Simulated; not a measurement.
# AlAs: relaxing cell and atoms

Aim: in AlAs, a crystal from a database, its volume scaled a little, relax cell and atoms, then read levels, charges and fields where it ends.

Method: DFT, r2SCAN, no spin polarisation, plane waves, PAW.

**The experiment to reproduce.**

A printed reference work, data compilation reports, for a bulk crystal of AlAs at 291 K: lattice constant a 5.66139 Å.

The results are compared with them further down.

## Step 1: Geometry

The structure is cubic, space group F-43m (No. 216). The conventional cell has a = 5.711 Å, b = 5.711 Å, c = 5.711 Å, α = 90.00°, β = 90.00°, γ = 90.00°. Al (site symmetry -43m) has 4 As at 2.47 Å as nearest neighbours. As (site symmetry -43m) is surrounded by 4 Al at 2.47 Å.

In its conventional cell, by symmetry (the run takes the cell typed in the input):

```cif
data_structure
_symmetry_space_group_name_H-M 'F-43m'
_symmetry_Int_Tables_number 216
_cell_length_a 5.7114
_cell_length_b 5.7114
_cell_length_c 5.7114
_cell_angle_alpha 90.000
_cell_angle_beta 90.000
_cell_angle_gamma 90.000
_cell_volume 186.31
loop_
_atom_site_label
_atom_site_type_symbol
_atom_site_symmetry_multiplicity
_atom_site_Wyckoff_symbol
_atom_site_fract_x
_atom_site_fract_y
_atom_site_fract_z
_atom_site_occupancy
Al1 Al 4 a 0.00000 0.00000 0.00000 1
As1 As 4 d 0.25000 0.25000 0.75000 1
```

The first density is read from a saved solution for the starting cell.

## Step 2: Relaxing

File input.yaml:

```yaml
crystal:
  lattice:
    - [0.0, 2.855708, 2.855708]
    - [2.855708, 0.0, 2.855708]
    - [2.855708, 2.855708, 0.0]
  atoms:
    - { symbol: Al, position: [0.0, 0.0, 0.0] }
    - { symbol: As, position: [0.25, 0.25, 0.25] }
  symmetry: { tolerance: 0.0003 }
kpoints:
  mp_grid: { grid: [8, 8, 8], shift: [0, 0, 0] }
magnetization:
  spin_polarized: false
scf:
  occupations: { method: fermi_dirac }
  lower_state_search: "off"
hamiltonian:
  pseudopotentials: { kind: paw }
  xc: r2scan
basis:
  ecutwfc: 500
  fft_grid_basis: typed
relax:
  max_steps: 60
  cell: { p_target: 0.0 }
  f_tol: 0.03
output:
  forces: true
  stress: true
  eigenvalues: true
  bader: true
  populations: true
  elf: true
  write_potential: true
  volumetric_format: npy
  dos:
    e_range: [-12, 8]
    de: 0.05
    projected: { site_lists: { Al: [Al], As: [As] } }
  write_density: true
checkpoint:
  read: saved_state
```

Run with:

```bash
$ dft run input.yaml --threads 2 --pin off --max-ram 3584MiB --backend cpu --events-out ev --progress --plain --runs-dir out
```

The program printed, cut to the lines that bear on the results:

```text
Warning: RAYON_NUM_THREADS=2 ignored (pool sized by the plan → 2); use --threads N
[...]
Pseudopotentials: kind: paw
Pseudopotential: Al, paw, valence charge 3, recommended cutoff 500 eV (meta_gga), Al.paw
Pseudopotential: As, paw, valence charge 15, recommended cutoff 500 eV (meta_gga), As.paw
Functional definition: r2SCAN
[...]
Crystal: 2 atoms, lattice volume = 46.577 Å³
Basis set: ecut = 500 eV, 1243 PW (Γ), exchange–correlation on 120×120×120 points (64 copies of the dense FFT grid, shifted against one another)
Bands: 13, of which v1, the nominal top of the filled ones, is band 9 counted from 1 (8 counted from 0)
Symmetry: 24 space group operations
Space group: F-43m (ITA 216), of the structure as read, at distance tolerance 1.1e-3 Å
k-points: 29 of 512 (time reversal used)
[...]
SCF iter   1: F=-5406.240073 eV  HF=-5406.239828 eV  |F-HF|=2.45e-4  |Δ(HF+E_count)|=         —  Δρ=5.02e-4  dr2=1.58e-4  dr2_τ=1.76e-4  ethr=9.22e-7  ⟨swp⟩=2.1  Hψ=3332  notcnv=0
[...]
relax step   1: F+E_penalty+E_count = -5406.24012994 eV  Δ(F+E_penalty+E_count) = +0.000e0 eV  max|allowed force component| = 1.061e-16 eV/Å  Δτ_max = 0.0000 Å  P = -1.291 GPa  Ω = 46.577 Å³  (4 SCF iters, dr2 threshold 1.00e-7 eV, accepted)
[...]
Free energy (F): -5406.243462 eV
[...]
E sigma→0 (E₀):  -5406.243459 eV
Entropy (-TS):   -0.000005 eV (-0.003 meV/atom)
Fermi energy:    7.011517 eV
[...]
--- Forces (eV/Å), atoms counted from 1 ---
  atom   1  Al     0.00000000    -0.00000000    -0.00000000
  atom   2  As    -0.00000000    -0.00000000    -0.00000000
[...]
--- Stress (GPa, compression-positive) ---
        0.001519      -0.000000      -0.000000
       -0.000000       0.001519       0.000000
       -0.000000       0.000000       0.001519
  P = ⅓ Tr σ = 0.0015 GPa (0.015 kbar)
--- Band table (eV; the first three rows and the last of 29) ---
  k-point 0: bands = ["-28.9009", "-28.9009", "-28.9009", "-28.8879", "-28.8879", "-6.2099", "6.0581", "6.0581", "6.0581", "8.6894", "10.7649", "10.7649", "10.7649"]
[...]
--- Relaxed structure (3 steps of the walk, 3 accepted, 1 SCFs on fresh bases) ---
  F+E_penalty+E_count = -5406.24346201 eV   max|allowed force component| = 1.379e-17 eV/Å   (the final SCF, on the basis selected at the relaxed cell)
  cell:  # Å, volume = 45.7613 Å³
    - [-1.5286116098686768e-33, 2.8389398339779146, 2.8389398339779146]
    - [2.8389398339779146, 3.8215290246716924e-33, 2.8389398339779146]
    - [2.8389398339779146, 2.8389398339779146, 3.617714143355869e-33]
  atoms:
    - { symbol: Al, position: [-6.210230494352294e-34, 7.165650570406493e-34, 5.6482186849086475e-34] }
    - { symbol: As, position: [0.25, 0.25, 0.25] }
--- Löwdin populations: 2 sites ---
  site symbol       q [e]
     0     Al      2.5407
     1     As     15.4041
  spilling = 0.003064 (of n_electrons = 18.000000)
--- Bader charges: 2 sites ---
  site symbol  charge [e]  shift [e]
     0     Al      2.0811     0.0012
     1     As     -2.0811     0.0012
  estimated error of the sums over rays = 4.8e-4 e
```

Wall time 18 s (2 threads of Intel Xeon Platinum 8488C (Sapphire Rapids), shared host); peak memory 0.5 GiB.

Step by step:

```csv
step,energy from step 1 (eV/cell),largest force component (eV/Å),pressure (GPa),volume (Å³)
1,0.0000,0.0000,-1.29,46.58
2,-0.0034,0.0000,-0.06,45.80
3,-0.0034,0.0000,0.00,45.76
4,-0.0033,0.0000,0.00,45.76
```

Step 1 is the start. Step 4 repeats the geometry before on a plane-wave basis chosen anew for that cell, so the energy can jump there without any move; the table keeps such jumps.

| input's cell | before | after | change |
| --- | --- | --- | --- |
| a (Å) | 4.039 | 4.015 | -0.6 % |
| b (Å) | 4.039 | 4.015 | -0.6 % |
| c (Å) | 4.039 | 4.015 | -0.6 % |
| volume (Å³/atom) | 23.29 | 22.88 | -1.8 % |

## Step 3: Density of states

States per cell by energy window, from dos.tsv and pdos.tsv (tetrahedra; eV from the Fermi level):

```csv
from,to,total,Al s,Al p,As s,As p
-5.5,-5.0,0.23,0.05,0.02,0.02,0.13
-5.0,-4.5,0.14,0.03,0.01,0.01,0.08
-4.5,-4.0,0.43,0.03,0.12,0.01,0.27
-4.0,-3.5,0.59,0.03,0.17,0.01,0.37
-3.5,-3.0,0.72,0.03,0.21,0.01,0.47
-3.0,-2.5,0.88,0.02,0.24,0.01,0.60
-2.5,-2.0,0.83,0.01,0.20,0.01,0.60
-2.0,-1.5,0.61,0.01,0.12,0.00,0.47
-1.5,-1.0,0.19,0.00,0.03,0.00,0.16
-1.0,-0.5,0.00,0.00,0.00,0.00,0.00
-0.5,0.0,0.00,0.00,0.00,0.00,0.00
0.0,0.5,0.00,0.00,0.00,0.00,0.00
0.5,1.0,0.00,0.00,0.00,0.00,0.00
1.0,1.5,0.06,0.00,0.04,0.01,0.00
1.5,2.0,0.19,0.02,0.10,0.03,0.02
```

On the mesh the valence top lies at -0.95 eV and the conduction bottom at 0.86 eV on this scale.

## Step 4: Charges

Gathered by element (positive charge: electrons given up): Löwdin charges also hold the electrons that the projection spills.

```csv
element,atoms,Bader charge (e),Bader volume (Å³),Löwdin charge (e)
Al,1,+2.08,7.4,+0.46
As,1,-2.08,38.4,-0.40
```

## Step 5: Maps of the fields

Maps in the plane spanned by b and c at height 0.000 along a (axes of the input's cell), one cell: b runs left to right (12 points from zero), c bottom to top (12 points), 60° apart. These are the smooth PAW fields, not the true ones near the nuclei.

Valence density. Ten steps from '0' (0.03 e/Å³) to '9' (0.83 e/Å³), finer at the low end (step k begins (100^(k/10) - 1)/99 of the way up):
```
334655445564
656654333456
677654211245
678765310135
678876431134
678887643234
678998765445
678999876555
678899887666
678888888764
357777777753
336666666663
```

ELF. Values, 12 rows by 12 columns:
```
0.04 0.01 0.03 0.28 0.46 0.45 0.40 0.40 0.45 0.46 0.28 0.04
0.23 0.17 0.23 0.28 0.27 0.21 0.16 0.14 0.16 0.21 0.27 0.28
0.71 0.83 0.83 0.71 0.46 0.21 0.08 0.04 0.04 0.08 0.21 0.46
0.72 0.85 0.89 0.85 0.72 0.45 0.16 0.04 0.02 0.04 0.16 0.45
0.65 0.78 0.82 0.82 0.78 0.65 0.40 0.14 0.04 0.04 0.14 0.40
0.61 0.69 0.71 0.71 0.71 0.69 0.61 0.40 0.16 0.08 0.16 0.40
0.65 0.69 0.65 0.63 0.63 0.65 0.69 0.65 0.45 0.21 0.21 0.45
0.72 0.78 0.71 0.63 0.60 0.63 0.71 0.78 0.72 0.46 0.27 0.46
0.71 0.85 0.82 0.71 0.63 0.63 0.71 0.82 0.85 0.71 0.28 0.28
0.23 0.83 0.89 0.82 0.71 0.65 0.71 0.82 0.89 0.83 0.23 0.03
0.04 0.19 0.83 0.85 0.78 0.69 0.69 0.78 0.85 0.83 0.17 0.01
0.03 0.04 0.23 0.71 0.72 0.65 0.61 0.65 0.72 0.71 0.23 0.04
```

Atoms within 0.2 Å of the plane, in fractions of b and c: Al at (0.00, 0.00).

## Step 6: Summary of results

```
                                      quantity                                                                      value
                                         moves                                                                          2
                                 energy gained                                                               1.7 meV/atom
                                  largest move                                                                     0.00 Å
          space group (0.01 Å), before / after                                                              F-43m / F-43m
                                          cell  a = 4.015 Å, b = 4.015 Å, c = 4.015 Å, α = 60.00°, β = 60.00°, γ = 60.00°
                                        volume                                                     22.88 Å³/atom (-1.8 %)
                           pressure at the end                                                                   0.00 GPa
formation energy (elements from separate runs)                                                              -0.62 eV/atom
                                    gap (mesh)                                                          1.81 eV, indirect
                              least direct gap                                                                    2.63 eV
                                 Bader charges                                                       Al +2.08, As -2.08 e
```

What this shows: The volume shrank by 1.8 %, and the atoms end where they began within the cell; the energy fell by 1.7 meV per atom. The run held to 24 symmetry operations, so a lower structure without them is not ruled out. It is gapped: 1.81 eV, with the least direct gap at 2.63 eV; within 0.7 eV of the edges the states project mainly on As p (81 %) and Al p (16 %) below and Al p (59 %) and As s (16 %) above. A semilocal functional usually gives too small a gap. Against the elements' reference phases (Al fcc, As grey arsenic (A7); separate runs with the same functional) the formation energy is -0.62 eV per atom, so it holds against falling apart into elements. By Bader's partition Al gives up most (+2.08 e) and As takes most (-2.08 e).

Against the measured lattice constant a of AlAs, 5.66139 Å (291 K; a printed reference work, data compilation), the calculated 5.678 Å is off by +0.3 %. The calculation has no thermal expansion or zero-point motion, which count for tenths of a per cent.
